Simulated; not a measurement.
Mn, simple cubic: geometry optimisation

The calculation used DFT, r2SCAN, plane waves (500 eV) with PAW, scalar-relativistic. The PAW files were generated under PBE, with cores re-solved for the functional.

k-point mesh 13×13×13, Fermi-Dirac smearing 0.05 eV, starting moments 3.00 μB. Cell and atoms relax.

Starting structure:

```yaml
crystal:
  lattice:
    - [2.3324620846, 0.0, 0.0]
    - [0.0, 2.3324620846, 0.0]
    - [0.0, 0.0, 2.3324620846]
  atoms:
    - { symbol: Mn, position: [0.0, 0.0, 0.0], spin: 3.0 }
hamiltonian:
  xc: r2scan
  pseudopotentials:
    kind: paw
    paw:
      Mn: "pseudopotentials/Mn.paw"
basis:
  ecutwfc: 500
  fft_grid_basis: typed
kpoints:
  mp_grid: { grid: [13, 13, 13], shift: [0, 0, 0] }
magnetization:
  spin_polarized: true
scf:
  occupations: { method: fermi_dirac, width: 0.05 }
relax:
  max_steps: 60
  f_tol: 0.01
  cell: {}
output:
  write_density: true
  write_potential: true
  elf: true
  volumetric_format: npy
```

Problem. What cell does the relaxation end in?

Solution. Pm-3m (spin ignored) with a = 2.332 Å; 12.69 Å³ per atom against 12.69 at the start (0.0 %).

Problem. How much energy does the relaxation gain?

Solution. 0.0 meV per atom.

Path of the relaxation (the plane waves are chosen anew near the end, which can shift the energy a little):

| step | E − E(final) (meV/atom) | V (Å³/atom) | P (GPa) | max force (eV/Å) |
| --- | --- | --- | --- | --- |
| 0 | 0.00 | 12.689 | 0.00 | 0.000 |
| 1 | 0.00 | 12.689 | -0.01 | 0.000 |

Problem. Which magnetic state does it end in?

Solution. ferromagnetic, net 1.72 μB per atom; moments 1.70 μB.

The r2SCAN relaxation behind this took 24 s (wall time) on one thread of Intel Xeon Platinum 8259CL (Skylake/Cascade Lake). Command: `dft run input.yaml --threads 1 --pin off --max-ram 3584MiB --backend cpu --events-out ev --progress --plain --runs-dir out`. The host was shared, and the program was a development build.
